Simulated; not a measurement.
Runs of the program on TiAs. It takes space group P4/mmm (No. 123, tetragonal). The conventional cell has a = 3.586 Å, b = 3.586 Å, c = 2.809 Å, α = 90.00°, β = 90.00°, γ = 90.00°. Around Ti (site symmetry 4/mmm) lie 4 As at 2.54 Å and 2 Ti at 2.81 Å. As (site symmetry 4/mmm) has 4 Ti at 2.54 Å and 2 As at 2.81 Å as nearest neighbours. The cell was built by a generator and needn't be a form met in nature.

```csv
task,level,spin,k mesh,cutoff (eV),share of exact exchange,points for each segment of the path,mesh quality,gap on the mesh (eV),pressure (GPa)
single point,r2SCAN0 form with a typed share of exact exchange,off,4 × 4 × 5,500,0.1,-,coarse,none,4.2
band structure,PBEsol,"SOC, no magnetisation",8 × 8 × 9,420,-,14,not flagged,none,0.5
single point,r2SCAN0 form with a typed share of exact exchange,off,4 × 4 × 5,500,0,-,coarse,none,(b)
single point,r2SCAN0 form with a typed share of exact exchange,off,4 × 4 × 5,500,0.15,-,coarse,none,(a)
single point,r2SCAN0 form with a typed share of exact exchange,off,4 × 4 × 5,500,0.5,-,coarse,none,0.8
```

Alike in all rows: potentials or basis built-in PAW; cell as given; smearing fermi-dirac 0.05 eV.

Task: Fill in the values left out.

Result: (a) 3.7; (b) 5.1.

Caveats: some runs use coarse meshes; the PAW data sets come from PBE, with cores solved anew for the run's functional, which leaves a small shift of forces and pressure; the thresholds are loose for stress (some runs).

A k mesh can miss the band edges, and rows without SOC leave out spin-orbit coupling on As.

A gap of «none» marks a metal or a gap under the smearing width.

Cost: 5 timed runs behind this (inputs of 2 atoms) took 1 to 14 s of wall time each (median 11 s), on 2 threads of Intel Xeon 6975P-C (Granite Rapids). For example: PBEsol band structure with spin-orbit coupling, 9.3 s. Launch command: `dft run input.yaml --threads 2 --pin off --max-ram 5632MiB --backend cpu --events-out ev --progress --plain --runs-dir out`. The hosts were shared, and the program was a development build.
